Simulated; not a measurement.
**In2O3 at a changed volume: ¹¹³In nuclear quadrupole resonance**

Cell: an entry of the Crystallography Open Database (COD), relaxed with PBE at fixed cell and then changed (volume scaled by 1.02, ions relaxed).

```yaml
crystal:
  lattice:
    - [2.76167, 1.59445, 4.86870]
    - [-2.76167, 1.59445, 4.86870]
    - [0.00000, -3.18890, 4.86870]
  atoms:
    - { symbol: In, position: [0.35758, 0.35758, 0.35758] }
    - { symbol: In, position: [0.14242, 0.14242, 0.14242] }
    - { symbol: In, position: [0.64242, 0.64242, 0.64242] }
    - { symbol: In, position: [0.85758, 0.85758, 0.85758] }
    - { symbol: O, position: [0.54609, 0.95391, 0.25000] }
    - { symbol: O, position: [0.25000, 0.54609, 0.95391] }
    - { symbol: O, position: [0.95391, 0.25000, 0.54609] }
    - { symbol: O, position: [0.45391, 0.04609, 0.75000] }
    - { symbol: O, position: [0.75000, 0.45391, 0.04609] }
    - { symbol: O, position: [0.04609, 0.75000, 0.45391] }
```

Atom numbers follow the list; atoms alike are taken as one site, whose name carries the number of the first.

Level of theory: DFT, PBE, plane waves and PAW, scalar-relativistic, 420 eV cutoff, Γ-centred 7×7×7 k-points, Fermi–Dirac smearing 0.02 eV.

¹¹³In: I = 9/2, Q = 761.0 mb (year-2017 value). Static lattice, zero field.

Problem. At which frequencies do the ¹¹³In NQR lines lie?

Solution. For I = 9/2 and η = 0 the lines are |C_Q|/24 times 1, 2, 3 and 4; η shifts the lowest up most.

```csv
site,atoms,V_zz (10²¹ V/m²),C_Q (MHz),η,line frequencies (MHz)
In,"1, 2, 3, 4",4.53,83.3,0.00,"3.47, 6.94, 10.4, 13.9"
```

Problem. And for 115In (I = 9/2, Q = 772.0 mb) on In?

Solution. C_Q scales with Q to 84.5 MHz, with lines at 3.52, 7.04, 10.6, 14.1 MHz.

An axis of threefold or higher order runs through In, so V_zz lies along it and η is zero.

Without spin–orbit coupling (the program notes it for In) the gradients can shift by some per cent, and by up to a factor of two, as the program warns.

The relaxation (3 steps) took 13 s of wall time (47 s of CPU time) and 0.65 GiB at its peak, on 4 threads of Arm Neoverse V2 (aarch64; 8 cores open to the job, memory cap 8.0 GiB, no GPU), a shared host with a load of 0.5 a core.
